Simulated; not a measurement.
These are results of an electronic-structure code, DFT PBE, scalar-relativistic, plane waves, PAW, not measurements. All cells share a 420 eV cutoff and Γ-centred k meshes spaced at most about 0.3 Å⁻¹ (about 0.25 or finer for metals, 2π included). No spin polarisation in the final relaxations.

Each of these unrelaxed guesses is relaxed in cell and atoms within its symmetry. A guess keeps its type if space group and coordination stay and the shape of the cell changes little (axis ratios within about 15 %, angles within 6°); the volume may change.

1. Sc6Zn2H

Space group Fm-3m (No. 225). a = 8.098 Å, b = 8.098 Å, c = 8.098 Å, α = 90.00°, β = 90.00°, γ = 90.00°
```csv
atom,site,symmetry,x,y,z
Sc,24e,4m.m,0.2300,0.0000,0.0000
Zn,8c,-43m,0.2500,0.7500,0.7500
H,4a,m-3m,0.0000,0.0000,0.0000
```

2. ReP2

Space group P6/mmm (No. 191). a = 3.505 Å, b = 3.505 Å, c = 5.511 Å, α = 90.00°, β = 90.00°, γ = 120.00°
```tsv
atom	site	symmetry	x	y	z
Re	1b	6/mmm	0.0000	0.0000	0.5000
P	2e	6mm	0.0000	0.0000	0.2079
```

3. Ca4TlB3

Space group I4/mmm (No. 139). a = 5.032 Å, b = 5.032 Å, c = 10.390 Å, α = 90.00°, β = 90.00°, γ = 90.00°
```tsv
atom	site	symmetry	x	y	z
Ca	4e	4mm	0.5000	0.5000	0.2745
Ca	4c	mmm.	0.5000	0.0000	0.0000
Tl	2a	4/mmm	0.0000	0.0000	0.0000
B	4d	-4m2	0.5000	0.0000	0.2500
B	2b	4/mmm	0.5000	0.5000	0.0000
```

Problem. Which keep their type?

Solution. Guesses 1 and 3 keep their type.

```
guess  kept  start group  end group  V start (Å³/atom)  V end  b/a and c/a, end over start  nearest neighbours start  nearest neighbours end
    1   yes        Fm-3m      Fm-3m               14.8   19.1                   1.00, 1.00          H 6, Sc 1, Zn 12        H 6, Sc 1, Zn 12
    2    no       P6/mmm     P6/mmm               19.5   15.2                   1.00, 1.79                 P 1, Re 2               P 8, Re 8
    3   yes       I4/mmm     I4/mmm               16.4   24.6                   1.00, 0.96         B 6, Ca 5/6, Tl 6       B 6, Ca 5/6, Tl 6
```

Neighbours count within 15 % of an atom's shortest distance; end groups are read at 0.02 Å (0.05 Å in metals).

These runs have no spin–orbit coupling, which can matter for Re and Tl. A magnetic state wasn't ruled out in cells without spin, among them Sc6Zn2H Fm-3m. Cells relaxed within their symmetry can be saddle points.

In counts of neighbours, a slash parts the counts of unlike sites.

Run times: 3 of the runs behind this (PBE cell relaxation; inputs of 3 to 9 atoms) took 19 to 60 s of wall time each, on one thread of various AMD EPYC and Intel Xeon processors. Launch command: `dft run input.yaml --threads 1 --pin off --max-ram 2560MiB --backend cpu --events-out ev --progress --plain --runs-dir out`. The hosts were shared with other jobs. The program was a development build.
